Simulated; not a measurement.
ZnPtF6: reading a single point

```
F Pt Zn
1.0
     2.52184    4.36796    0.00000
    -2.52184    4.36796    0.00000
     0.00000   -2.91197    4.64970
F Pt Zn
6 1 1
Direct
  0.24400 0.62400 0.77500
  0.90700 0.24400 0.77500
  0.62400 0.90700 0.77500
  0.75600 0.37600 0.22500
  0.09300 0.75600 0.22500
  0.37600 0.09300 0.22500
  0.00000 0.00000 0.00000
  0.50000 0.50000 0.50000
```

The numbers come from plane-wave PAW DFT: r2SCAN, no spin polarisation, 500 eV, 6×6×6 Γ-centred k points, gaussian occupations (width 0.0623 eV). Nothing was relaxed.

Q: Which orbitals make up the band edges?

A: Within 0.7 eV of the edges, the states project mainly on Pt d (54 %) and F p (43 %) below the gap and on Pt d (52 %) and F p (31 %) above it.

Q: Is it stable against the elements?

A: -1.89 eV an atom against the elements' usual phases (free molecules for gases, crystals otherwise, with no correction for O₂ or N₂), so it is bound against them; other compounds may still compete. Relaxing would lower it.

Q: What do density and ELF say about some of the short contacts?

A: F–Pt at 1.88 Å: least valence density 1.01 e/Å³ and ELF 0.20 there. F–Zn at 2.11 Å: least valence density 0.35 e/Å³ and ELF 0.10 there. Both are smooth PAW fields, read partly inside the augmentation spheres.

Q: What does the stress say?

A: The pressure is 5.5 GPa (compression positive), so with the atoms held at these fractions the cell would first expand; the forces are large, so a full relaxation may end otherwise. The principal stresses 4.7, 5.8, 5.8 GPa differ, so its shape would change too.

Q: Is there a gap, and of what kind?

A: The gap is 2.96 eV, direct at the points sampled. A semilocal functional usually gives too small a gap.

Origin: a known structure type with other elements, at an estimated volume, so it need not be a known compound. Caveats: no spin-orbit coupling, which can shift this gap by tenths of an eV; atoms or cell far from equilibrium.

Cost: the run behind this (8 atoms in its input) took 72 s (wall time) on one thread (processor not recorded). The program was a development build.
